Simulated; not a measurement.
Input for the program (plane-wave DFT, PAW):

```yaml
crystal:
  lattice:
    - [4.1751846805, 0.0, 0.0]
    - [-2.0875923403, 3.6158159988, 0.0]
    - [0.0, 0.0, 28.0]
  atoms:
    - { symbol: Ga, position: [0.3333333333, 0.6666666667, 0.512577014] }
    - { symbol: Sb, position: [0.6666666667, 0.3333333333, 0.487422986] }
  periodic: [true, true, false]
basis:
  ecutwfc: 420
kpoints:
  mp_grid: { grid: [12, 12, 1] }
  band_path:
    path:
      - [0, 0, 0]
      - [0.5, 0, 0]
      - [0.3333333333333, 0.3333333333333, 0]
      - [0, 0, 0]
    npoints: 8
hamiltonian:
  xc: pbe
  dispersion: d3bj
scf:
  occupations: { method: gaussian, width: 0.01 }
output:
  forces: true
  stress: true
  eigenvalues: true
  write_density: true
  write_potential: true
  elf: true
  volumetric_format: npy
relax:
  adjacent_minimum: "off"
  f_tol: 0.01
  max_steps: 40
```

Run as
```bash
dft run input.yaml --threads 1 --pin off --max-ram 2560MiB --backend cpu --events-out ev --progress --plain --runs-dir out
```

The calculation used an electronic-structure code, DFT PBE+D3(BJ), scalar-relativistic, plane waves, PAW.

From the run's log, abridged (final results; tables in files aren't shown):

```
SCF converged after 5 iterations
Free energy (F): -10267.261233 eV
Harris-Foulkes:  -10267.261233 eV  (|F-HF|=4.91e-8)
Internal energy: -10267.261233 eV  (E = F + TS)
E sigma→0 (E₀):  -10267.261233 eV
Fermi energy:    -4.008545 eV
--- Per-component energies (eV) ---
  E_band       = -588.875384
  E_kinetic    = 322.910268
  E_local      = -33105.593311  (includes V_loc(G=0)·N_el)
  E_nonlocal   = 785.793068
  E_hartree    = 16232.313283
  E_xc         = -207.250251
  E_vxc        = -153.620094  (∫ρ·V_xc dr)
  E_paw        = -6562.564492  (= ΣΔE_a)
  E_vpaw       = -902.989646  (= ΣTr[D̂ρ^β])
  E_aug_tail   = -0.000113  (compensation charges beyond the density's cutoff)
  E_ewald      = 12267.439576
  E_disp       = -0.309260  (pairwise vdW)
  E_smearing   =  0.000000  (= −TS)
--- Forces (eV/Å), atoms counted from 1 ---
  atom   1  Ga     0.00000000     0.00000000     0.00446329
  atom   2  Sb     0.00000000     0.00000000    -0.00434114
--- 2D stress c σ (N/m, compression-positive) ---
        2.382448       0.000000       0.000000
        0.000000       2.382448       0.000000
        0.000000       0.000000       0.000000
  P = ½ c Tr σ = 2.3824 N/m
--- Band table (eV; the first three rows and the last of 19) ---
  k-point 0: bands = ["-32.7176", "-32.7176", "-32.6981", "-32.6854", "-32.6854", "-19.2403", "-19.1841", "-19.1841", "-19.1124", "-19.1124", "-15.0038", "-7.5775", "-4.3819", "-4.3819", "-2.8958", "-2.1247 (-2.1247°)", "-0.2922", "-0.1700"]
  k-point 1: bands = ["-32.7177", "-32.7172", "-32.6978", "-32.6855", "-32.6853", "-19.2391", "-19.1858", "-19.1842", "-19.1131", "-19.1109", "-14.9327", "-7.5745", "-5.1519", "-4.5410", "-2.3785", "-1.9263 (-1.9263°)", "-0.2802", "-0.2049"]
  k-point 2: bands = ["-32.7180", "-32.7161", "-32.6970", "-32.6858", "-32.6850", "-19.2359", "-19.1901", "-19.1844", "-19.1151", "-19.1068", "-14.7224", "-7.7213", "-6.1043", "-4.9077", "-2.2085", "-1.6602 (-1.6602°)", "-0.0561", "0.1117"]
  k-point 18: bands = ["-32.7162", "-32.7144", "-32.6933", "-32.6854", "-32.6854", "-19.2239", "-19.2020", "-19.1901", "-19.1226", "-19.0898", "-12.9054", "-10.7004", "-7.6998", "-4.9012", "-3.6352", "-0.2428", "1.8305", "1.9500"]
  ° read free of the cell's end (the report's vacuum.weakly_bound_levels)
--- Relaxed structure (3 steps of the walk, 3 accepted, 0 SCFs on fresh bases) ---
  F+E_penalty+E_count = -10267.26123262 eV   max|allowed force component| = 4.402e-3 eV/Å
  cell:  # Å, volume = 422.7076 Å³
    - [4.17518468, 0.0, 0.0]
    - [-2.08759234, 3.61581599, 0.0]
    - [0.0, 0.0, 28.0]
  atoms:
    - { symbol: Ga, position: [0.33333333, 0.66666666, 0.51448739] }
    - { symbol: Sb, position: [0.66666666, 0.33333333, 0.48551260] }
```

The relaxation met its thresholds.

The run took 35 s on 1 thread of Intel(R) Xeon(R) 6975P-C (Granite Rapids), on a shared host, peak memory 0.6 GiB.